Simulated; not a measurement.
# Calculated with an electronic-structure code: MnBiO3, single run

input.yaml:

```yaml
crystal:
  lattice:
    - [3.92272248, 0.0, 0.0]
    - [0.0, 3.92272248, 0.0]
    - [0.0, 0.0, 3.92272248]
  atoms:
    - { symbol: Mn, position: [0.0, 0.0, 0.0], spin: 3.5 }
    - { symbol: O, position: [0.5, 0.0, 0.0] }
    - { symbol: O, position: [0.0, 0.5, 0.0] }
    - { symbol: O, position: [0.0, 0.0, 0.5] }
    - { symbol: Bi, position: [0.5, 0.5, 0.5] }
kpoints:
  mp_grid: { grid: [5, 5, 5], shift: [0, 0, 0] }
magnetization:
  spin_polarized: true
scf:
  occupations: { method: fermi_dirac }
  mixing: { algorithm: anderson, beta: 0.3, ndim: 8 }
hamiltonian:
  pseudopotentials: { kind: paw }
  xc: pbesol
  hubbard:
    projectors: all-electron-ortho-atomic
    sites: [{ species: Mn, l: d, u_eff: 4.44 }]
basis:
  ecutwfc: 420
output:
  forces: true
  stress: true
  eigenvalues: true
```

Run with:

```bash
dft run input.yaml --threads 1 --pin off --max-ram 2560MiB --backend cpu --events-out ev --progress --plain --runs-dir out
```

Origin of the cell: a known structure type with other elements, at an estimated volume, so it need not be a known compound.

The smearing width isn't typed, so it takes its default of 0.1 eV.

Output (shortened):

```
Mn: projections on atomic orbitals take those of the free atom [Ne] 3s2 3p6 3d5 4s2, of charge +0.00 (hamiltonian.pseudopotentials.projection_atoms); the dataset's partial waves leave at most […]
O: projections on atomic orbitals take those of the free atom [He] 2s2 2p4, of charge +0.00 (hamiltonian.pseudopotentials.projection_atoms); the dataset's partial waves leave at most 1.9e-8 o […]
Bi: projections on atomic orbitals take those of the free atom [Xe 4f14] 5d10 6s2 6p3, of charge +0.00 (hamiltonian.pseudopotentials.projection_atoms); the dataset's partial waves leave at mo […]
Pseudopotentials: kind: paw
Pseudopotential: Mn, paw, valence charge 15, recommended cutoff 420 eV (normal), Mn.paw
Pseudopotential: O, paw, valence charge 6, recommended cutoff 420 eV (normal), O.paw
Pseudopotential: Bi, paw, valence charge 15, recommended cutoff 420 eV (normal), Bi.paw
Functional definition: PBEsol
  exchange = pbesol_x
  correlation = pbesol_c
Crystal: 5 atoms, lattice volume = 60.362 Å³
Basis set: ecut = 420 eV, 1189 PW (Γ), exchange–correlation on 54×54×54 points (8 copies of the dense FFT grid, shifted against one another)
Bands: 31, of which v1, the nominal top of the filled ones, is band 24 counted from 1 (23 counted from 0)
Symmetry: 48 space group operations
[… 13 lines left out …]
Initial density: superposition of atomic densities (chi_scale 0.1, normalization cell, long waves kept (reshape's long-wave potential 0.01 eV rms))
Starting moments: Σ|m| = 3.5 μB on 1 of 5 sites
Functional: x = pbesol(κ = 0.804, μ = 0.123457), c = pbesol(β = 0.046)
SCF iter   1: F=—  HF=-17792.381065 eV  Δρ=1.02e-1  dr2=1.99e1  dr2_m=3.32e-1  M=4.018 μB ∫|m|=4.087 μB
SCF iter   2: F=—  HF=-17790.004995 eV  Δρ=4.02e-2  dr2=1.82e0  dr2_m=4.17e-1  M=4.000 μB ∫|m|=4.216 μB  defer=5  κ⁻¹=1.0e0(r=1)
SCF iter   3: F=—  HF=-17789.835716 eV  Δρ=1.53e-2  dr2=7.38e-1  dr2_m=8.78e-3  M=4.000 μB ∫|m|=4.279 μB  defer=7  κ⁻¹=1.8e-2(r=2)
SCF iter   4: F=—  HF=-17789.884645 eV  Δρ=9.55e-3  dr2=1.10e-1  dr2_m=2.19e-3  M=3.991 μB ∫|m|=4.311 μB  defer=10
SCF iter   5: F=—  HF=-17789.966157 eV  Δρ=5.80e-3  dr2=4.59e-2  dr2_m=2.56e-4  M=3.982 μB ∫|m|=4.321 μB  defer=10  κ⁻¹=1.0e0(r=1)
SCF iter   6: F=—  HF=-17790.042540 eV  Δρ=3.77e-3  dr2=2.06e-2  dr2_m=2.42e-4  M=3.974 μB ∫|m|=4.326 μB  defer=10  κ⁻¹=4.1e-2(r=2)
SCF iter   7: F=—  HF=-17790.080946 eV  Δρ=1.10e-3  dr2=1.11e-3  dr2_m=1.96e-4  M=3.962 μB ∫|m|=4.333 μB  defer=10  κ⁻¹=2.9e-3(r=3)
SCF iter   8: F=—  HF=-17790.081482 eV  Δρ=4.78e-4  dr2=3.63e-4  dr2_m=3.12e-6  M=3.960 μB ∫|m|=4.335 μB  defer=10  κ⁻¹=1.8e-4(r=4)
SCF iter   9: F=—  HF=-17790.081423 eV  Δρ=2.14e-4  dr2=6.14e-5  dr2_m=1.08e-6  M=3.961 μB ∫|m|=4.336 μB  defer=10  κ⁻¹=4.1e-5(r=5)
SCF iter  10: F=—  HF=-17790.081479 eV  Δρ=1.31e-4  dr2=2.24e-5  dr2_m=1.08e-6  M=3.962 μB ∫|m|=4.338 μB  defer=10  κ⁻¹=1.7e-6(r=6)
SCF iter  11: F=—  HF=-17790.081480 eV  Δρ=8.15e-5  dr2=9.95e-6  dr2_m=2.66e-7  M=3.962 μB ∫|m|=4.338 μB  defer=10  κ⁻¹=1.2e-6(r=7)
SCF iter  12: F=—  HF=-17790.081482 eV  Δρ=1.54e-5  dr2=3.10e-7  dr2_m=4.46e-9  M=3.962 μB ∫|m|=4.338 μB  defer=10  κ⁻¹=3.6e-7(r=7)
SCF iter  13: F=—  HF=-17790.081482 eV  Δρ=1.01e-5  dr2=1.33e-7  dr2_m=5.71e-10  M=3.962 μB ∫|m|=4.338 μB  κ⁻¹=6.2e-7(r=7)
SCF iter  14: F=—  HF=-17790.081482 eV  Δρ=8.45e-6  dr2=6.58e-8  dr2_m=5.06e-9  M=3.962 μB ∫|m|=4.338 μB  κ⁻¹=2.6e-6(r=7)
SCF iter  15: F=-17790.081482 eV  HF=-17790.081482 eV  Δρ=1.59e-6  dr2=3.37e-9  dr2_m=3.59e-11  M=3.962 μB ∫|m|=4.338 μB
SCF 1 converged in 15 iterations: F = -17790.081482 eV  dr2 = 3.37e-9
this state was not tested for a lower state beside it, because the mixer in use, unlike msr1, does not test its closes by its own steps (another_mixer; see scf.mixing.algorithm and scf.lower_state_search)
SCF converged after 15 iterations
Magnetization: 3.9621 μB (25.9811 up, 22.0189 down)
Absolute magnetization: 4.3522 μB (∫|ρ↑−ρ↓|, with the PAW one-centre terms)
Spin contamination: 0.1351 ħ² per cell (⟨S²⟩ above its minimum at these occupations)
Per-site moments (μB) at R_I (Å): [(3.461343, 0.809062), (-0.041428, 0.809062), (-0.041428, 0.809062), (-0.041428, 0.809062), (0.029689, 1.144186)]
Free energy (F): -17790.081482 eV
Harris-Foulkes:  -17790.081482 eV  (|F-HF|=2.95e-10)
Internal energy: -17790.054960 eV  (E = F + TS)
E sigma→0 (E₀):  -17790.068221 eV
Entropy (-TS):   -0.026522 eV (-5.304 meV/atom)
Fermi energy:    12.869183 eV
--- Per-component energies (eV) ---
  E_band       = -299.587840
  E_kinetic    = 1118.513602
  E_local      = -4250.889218  (includes V_loc(G=0)·N_el)
  E_nonlocal   = 957.798962
  E_hartree    = 1569.889545
  E_xc         = -480.461413
  E_vxc        = -567.833930  (∫ρ·V_xc dr)
  E_hubbard    = 1.918646  (on-site DFT+U / exact-exchange correction)
  E_vhub       = -7.456725  (the Hubbard potential's part of the band-sum identity)
  E_paw        = -12235.625621  (= ΣΔE_a)
  E_vpaw       = -689.508152  (= ΣTr[D̂ρ^β])
  E_aug_tail   = 0.006515  (compensation charges beyond the density's cutoff)
  E_ewald      = -4471.571245
  E_core_change = 0.365266  (= ΣΔE_core)
  E_smearing   = -0.026522  (= −TS)
  Σ components = -17790.081482   (vs F -17790.081482, Δ=0.00e0)
--- Forces (eV/Å), atoms counted from 1 ---
  atom   1  Mn    -0.000000    -0.000000     0.000000
  atom   2  O      0.000000    -0.000000     0.000000
  atom   3  O      0.000000    -0.000000     0.000000
  atom   4  O      0.000000     0.000000    -0.000000
  atom   5  Bi     0.000000     0.000000     0.000000
  max |Σ_I F_I| component: 0.0 eV/Å
--- Stress (GPa, compression-positive) ---
       -4.863314       0.000000       0.000000
        0.000000      -4.863314       0.000000
       -0.000000       0.000000      -4.863314
  P = ⅓ Tr σ = -4.8633 GPa (-48.633 kbar)
Occupation matrices written to <dir>
```

Caveats: no spin-orbit coupling, though heavy elements are present; one start, so the magnetic state may not be the lowest; the k mesh is coarse if the cell is a metal.

It ran for 4.3 s of wall time on 1 CPU thread(s) of a shared host, from the program's own first density.
